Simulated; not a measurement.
# Te2Os (Fm-3m): a series of runs

One crystal, Te2Os, is run at these levels: LDA, PBE; tasks: band structure.

All numbers are computed with an electronic-structure code; they aren't measurements. Logs are shortened: lines on timing, memory, paths and dates and some standing lists are left out, and cuts for length are marked.

### Step 1. Starting point

The structure is cubic, space group Fm-3m (No. 225). Conventional cell: a = 6.711 Å, b = 6.711 Å, c = 6.711 Å, α = 90.00°, β = 90.00°, γ = 90.00°. Os (site symmetry m-3m) is surrounded by 8 Te at 2.91 Å. Around Te (site symmetry -43m) lie 4 Os at 2.91 Å.

The cell comes from a database or a generator and needn't be the stable form of this composition.

### Step 2. Band structure, LDA

File input.yaml:

```yaml
crystal:
  lattice:
    - [0.0, 3.35546558, 3.35546558]
    - [3.35546558, 0.0, 3.35546558]
    - [3.35546558, 3.35546558, 0.0]
  atoms:
    - { symbol: Os, position: [0.0, 0.0, 0.0] }
    - { symbol: Te, position: [0.25, 0.25, 0.25] }
    - { symbol: Te, position: [0.75, 0.75, 0.75] }
hamiltonian:
  xc: lda
  pseudopotentials: { kind: paw }
kpoints:
  mp_grid: { grid: [7, 7, 7] }
  band_path:
    path:
      - [[0.0, 0.0, 0.0], [0.5, 0.0, 0.5], [0.5, 0.25, 0.75], [0.375, 0.375, 0.75], [0.0, 0.0, 0.0], [0.5, 0.5, 0.5], [0.625, 0.25, 0.625], [0.5, 0.25, 0.75], [0.5, 0.5, 0.5], [0.375, 0.375, 0.75]]
      - [[0.625, 0.25, 0.625], [0.5, 0.0, 0.5]]
    npoints: 14
scf:
  occupations: { method: fermi_dirac, width: 0.05 }
  n_extra_bands: 7
output:
  forces: true
  stress: true
  eigenvalues: true
  fatbands: false
```

Potentials or basis: built-in PAW.

Run with:

```
$ dft run input.yaml --threads 2 --pin off --max-ram 5632MiB --backend cpu --events-out ev --progress --plain --runs-dir out
```

Log:

```text
Warning: RAYON_NUM_THREADS=2 ignored (pool sized by the plan → 2); use --threads N
scf.n_extra_bands = 7 over 24 filled bands (N_el = 48.0): the run solves 31 bands
Engine: dft, aarch64-unknown-linux-gnu
Pseudopotentials: kind: paw
Pseudopotential: Os, paw, valence charge 16, recommended cutoff 420 eV (normal), Os.paw
Pseudopotential: Te, paw, valence charge 16, recommended cutoff 420 eV (normal), Te.paw
Functional definition: SPW92
  exchange = slater_x
  correlation = pw_c
Crystal: 3 atoms, lattice volume = 75.559 Å³
Basis set: ecut = 420 eV, 1459 PW (Γ)
Bands: 31, of which v1, the nominal top of the filled ones, is band 24 counted from 1 (23 counted from 0)
Symmetry: 48 space group operations
Space group: Fm-3m (ITA 225), of the structure as read, at distance tolerance 4.2e-5 Å
k-points: 20 of 343
Non-local potential: Os, projectors of the file, l = 0: 3, l = 1: 2, l = 2: 2, l = 3: 1
Non-local potential: Te, projectors of the file, l = 0: 2, l = 1: 2, l = 2: 2, l = 3: 2
PAW form: soft (Blöchl's): semilocal exchange-correlation on the pseudo side does not see the compensation charge
PAW frozen core: Os, regenerated for the run's functional, and the local potential with it (the file was generated under x = pbe(κ = 0.804, μ = 0.2195149727645171), c = pbe(β = 0.06672455060314922))
PAW frozen core: Te, regenerated for the run's functional, and the local potential with it (the file was generated under x = pbe(κ = 0.804, μ = 0.2195149727645171), c = pbe(β = 0.06672455060314922))
PAW one-centre angular grid: Os, 590 points (default); XC on 64 Gauss nodes
PAW one-centre angular grid: Te, 590 points (default); XC on 64 Gauss nodes
Initial density: superposition of atomic densities (neutral atoms: chi_scale 0, normalization atom), corrected by the library's trained network
Initial wavefunctions: pseudopotential atomic-orbital guess
Functional: x = slater, c = lda
SCF iter   1: F=—  HF=-24771.775956 eV  |F-HF|=—  |Δ(HF+E_count)|=         —  Δρ=5.74e-3  dr2=1.66e-2  ethr=1.77e-3  ⟨swp⟩=6.8  Hψ=2706  notcnv=0  defer=1
preconditioner: auto → LDOS  [insulator: Δε(μ)=0.282 eV  Ē_g=8.726 eV  σ=0.050 eV  W_gap=0.57  n_scr=14 (ndim 8)  ℏωp=19.1 eV  f_vac=0.050  D(μ)=1.29/eV (n_scr^D=8)  ε∞_Penn≈5.8  β→1.0]
SCF iter   2: F=—  HF=-24771.773847 eV  |F-HF|=—  |Δ(HF+E_count)|=   2.11e-3  Δρ=3.30e-3  dr2=1.56e-2  ethr=3.46e-5  ⟨swp⟩=3.0  Hψ=1360  notcnv=0  defer=27
SCF iter   3: F=—  HF=-24771.771453 eV  |F-HF|=—  |Δ(HF+E_count)|=   2.39e-3  Δρ=5.89e-4  dr2=4.91e-4  ethr=3.25e-5  ⟨swp⟩=2.0  Hψ=672  notcnv=0  defer=27
SCF iter   4: F=—  HF=-24771.771390 eV  |F-HF|=—  |Δ(HF+E_count)|=   6.31e-5  Δρ=1.03e-4  dr2=1.33e-5  ethr=1.02e-6  ⟨swp⟩=2.0  Hψ=658  notcnv=0  defer=27
SCF iter   5: F=—  HF=-24771.771385 eV  |F-HF|=—  |Δ(HF+E_count)|=   4.79e-6  Δρ=1.75e-5  dr2=2.87e-7  ethr=2.78e-8  ⟨swp⟩=3.0  Hψ=1031  notcnv=0  defer=27
SCF iter   6: F=-24771.771385 eV  HF=-24771.771385 eV  |F-HF|=3.63e-9  |Δ(HF+E_count)|=   1.61e-8  Δρ=1.85e-6  dr2=3.88e-9  ethr=2.08e-10  ⟨swp⟩=8.8  Hψ=2650  notcnv=0
SCF 1 converged in 6 iterations: F = -24771.771385 eV  dr2 = 3.88e-9
NSCF: frozen V_eff on 142 k-points
SCF converged after 6 iterations
Free energy (F): -24771.771385 eV
Harris-Foulkes:  -24771.771385 eV  (|F-HF|=3.63e-9)
Internal energy: -24771.760645 eV  (E = F + TS)
E sigma→0 (E₀):  -24771.766015 eV
Entropy (-TS):   -0.010740 eV (-3.580 meV/atom)
Fermi energy:    13.018501 eV
--- Per-component energies (eV) ---
  E_band       = -669.396491
  E_kinetic    = 926.073861
  E_local      = -3597.836800  (includes V_loc(G=0)·N_el)
  E_nonlocal   = -605.952257
  E_hartree    = 2040.542285
  E_xc         = -511.413679
  E_vxc        = -491.830801  (∫ρ·V_xc dr)
  E_paw        = -17767.606810  (= ΣΔE_a)
  E_vpaw       = -980.934758  (= ΣTr[D̂ρ^β])
  E_aug_tail   = -0.000543  (compensation charges beyond the density's cutoff)
  E_ewald      = -5257.286758
  E_core_change = 1.720056  (= ΣΔE_core)
  E_smearing   = -0.010740  (= −TS)
  E_closure    = 0.000000  (closes the sum)
  Σ components = -24771.771385   (vs F -24771.771385, Δ=0.00e0)
--- Forces (eV/Å), atoms counted from 1 ---
  atom   1  Os    -0.00000000     0.00000000     0.00000000
  atom   2  Te    -0.00000000     0.00000000     0.00000000
  atom   3  Te     0.00000000     0.00000000     0.00000000
  max |Σ_I F_I| component: 1.99e-19 eV/Å
--- Stress (GPa, compression-positive) ---
      -13.514983       0.000000      -0.000000
       -0.000000     -13.514983      -0.000000
        0.000000       0.000000     -13.514983
  P = ⅓ Tr σ = -13.5150 GPa (-135.150 kbar)
--- Band table (eV; the first three rows and the last of 20) ---
  k-point 0: bands = ["-72.8430", "-32.2146", "-32.2146", "-32.2146", "-24.6137", "-24.6137", "-24.5901", "-24.5901", "-24.5901", "-24.5749", "-24.5749", "-24.5749", "-24.5593", "-24.5593", "-1.0927", "3.2947", "7.6109", "7.6109", "7.6109", "11.1826", "11.1826", "12.6136", "12.6136", "12.6136", "14.7623", "14.7623", "14.7623", "15.5266", "15.8526", "15.8526", "15.8526"]
  k-point 1: bands = ["-72.8430", "-32.2147", "-32.2146", "-32.2146", "-24.6110", "-24.6110", "-24.5900", "-24.5894", "-24.5894", "-24.5757", "-24.5757", "-24.5754", "-24.5620", "-24.5620", "-0.9199", "2.9077", "7.7269", "7.7269", "8.1433", "10.8630", "10.8630", "11.4084", "12.5418", "12.5418", "13.9342", "14.5544", "14.5544", "15.8010", "16.5450", "16.5450", "17.6234"]
  k-point 2: bands = ["-72.8430", "-32.2149", "-32.2146", "-32.2146", "-24.6034", "-24.6034", "-24.5889", "-24.5874", "-24.5874", "-24.5778", "-24.5778", "-24.5775", "-24.5695", "-24.5695", "-0.4286", "2.1001", "8.0298", "8.0298", "9.1338", "9.8741", "10.3623", "10.3623", "11.9963", "11.9963", "13.1294", "14.6524", "14.6524", "16.3552", "17.8289", "17.8289", "19.7424"]
  k-point 19: bands = ["-72.8430", "-32.2150", "-32.2149", "-32.2147", "-24.6020", "-24.5999", "-24.5892", "-24.5864", "-24.5830", "-24.5824", "-24.5797", "-24.5780", "-24.5731", "-24.5708", "0.9656", "1.0452", "6.2363", "7.1793", "8.9901", "9.5403", "10.3815", "11.4426", "11.8971", "13.0994", "13.1886", "14.4965", "15.9376", "16.0092", "17.7797", "20.4396", "20.6308"]
```

It took 5 s on 2 threads of Arm Neoverse V1, shared host; peak memory 0.41 GiB.

What came out:

* Free energy: -24771.7714 eV
* Pressure: -13.5 GPa
* Band gap on the k mesh: none (metal or under the smearing width)

Levels at the corners of the path, in eV from the Fermi level:
```
point  band 20  band 21  band 22  band 23  band 24  band 25  band 26  band 27  band 28  band 29
    Γ    -1.84    -1.84    -0.40    -0.40    -0.40     1.74     1.74     1.74     2.51     2.83
    X    -2.75    -2.75    -2.19    -1.43    -0.37     1.77     2.32     2.75     2.75     6.33
    W    -3.67    -2.71    -1.62    -1.05     0.26     0.26     1.28     2.93     3.33     4.50
    K    -3.19    -2.61    -1.58    -1.29    -0.11     0.47     2.05     2.39     2.72     5.55
    Γ    -1.84    -1.84    -0.40    -0.40    -0.40     1.74     1.74     1.74     2.51     2.83
    L    -2.99    -2.99    -2.75    -1.69    -1.69    -0.30     1.82     1.82     4.67     5.75
    U    -3.19    -2.61    -1.58    -1.29    -0.11     0.47     2.05     2.39     2.72     5.55
    W    -3.67    -2.71    -1.62    -1.05     0.26     0.26     1.28     2.93     3.33     4.50
    L    -2.99    -2.99    -2.75    -1.69    -1.69    -0.30     1.82     1.82     4.67     5.75
    K    -3.19    -2.61    -1.58    -1.29    -0.11     0.47     2.05     2.39     2.72     5.55
    U    -3.19    -2.61    -1.58    -1.29    -0.11     0.47     2.05     2.39     2.72     5.55
    X    -2.75    -2.75    -2.19    -1.43    -0.37     1.77     2.32     2.75     2.75     6.33
```

Caveat: spin-orbit coupling is left out, which moves the levels of the heavy elements; the PAW data sets come from PBE, with cores solved anew for the run's functional, which leaves a small shift of forces and pressure.

### Step 3. Band structure, PBE

input.yaml, as its differences from that of step 2:

```diff
@@ -10,3 +10,3 @@
 hamiltonian:
-  xc: lda
+  xc: pbe
   pseudopotentials: { kind: paw }
@@ -26,2 +26,2 @@
   eigenvalues: true
-  fatbands: false
+  fatbands: true
```

Potentials or basis: built-in PAW.

Run with:

```
$ dft run input.yaml --threads 2 --pin off --max-ram 5632MiB --backend cpu --events-out ev --progress --plain --runs-dir out
```

It took 7.5 s on 2 threads of Arm Neoverse V1, shared host; peak memory 0.42 GiB.

Results (log left out):

```
Free energy            : -25343.5423 eV
Pressure               : -7.7 GPa
Band gap on the k mesh : none (metal or under the smearing width)
```

Levels at the corners of the path, in eV from the Fermi level:
```
point  band 21  band 22  band 23  band 24  band 25  band 26  band 27  band 28
    Γ    -1.93    -0.45    -0.45    -0.45     1.73     1.73     1.73     2.60
    X    -2.79    -2.26    -1.52    -0.36     1.77     2.31     2.74     2.74
    W    -2.75    -1.70    -1.13     0.25     0.25     1.27     2.91     3.34
    K    -2.65    -1.66    -1.37    -0.11     0.46     2.03     2.40     2.71
    Γ    -1.93    -0.45    -0.45    -0.45     1.73     1.73     1.73     2.60
    L    -3.07    -2.76    -1.76    -1.76    -0.29     1.79     1.79     4.69
    U    -2.65    -1.66    -1.37    -0.11     0.46     2.03     2.40     2.71
    W    -2.75    -1.70    -1.13     0.25     0.25     1.27     2.91     3.34
    L    -3.07    -2.76    -1.76    -1.76    -0.29     1.79     1.79     4.69
    K    -2.65    -1.66    -1.37    -0.11     0.46     2.03     2.40     2.71
    U    -2.65    -1.66    -1.37    -0.11     0.46     2.03     2.40     2.71
    X    -2.79    -2.26    -1.52    -0.36     1.77     2.31     2.74     2.74
```

Caveat: spin-orbit coupling is left out, which moves the levels of the heavy elements.
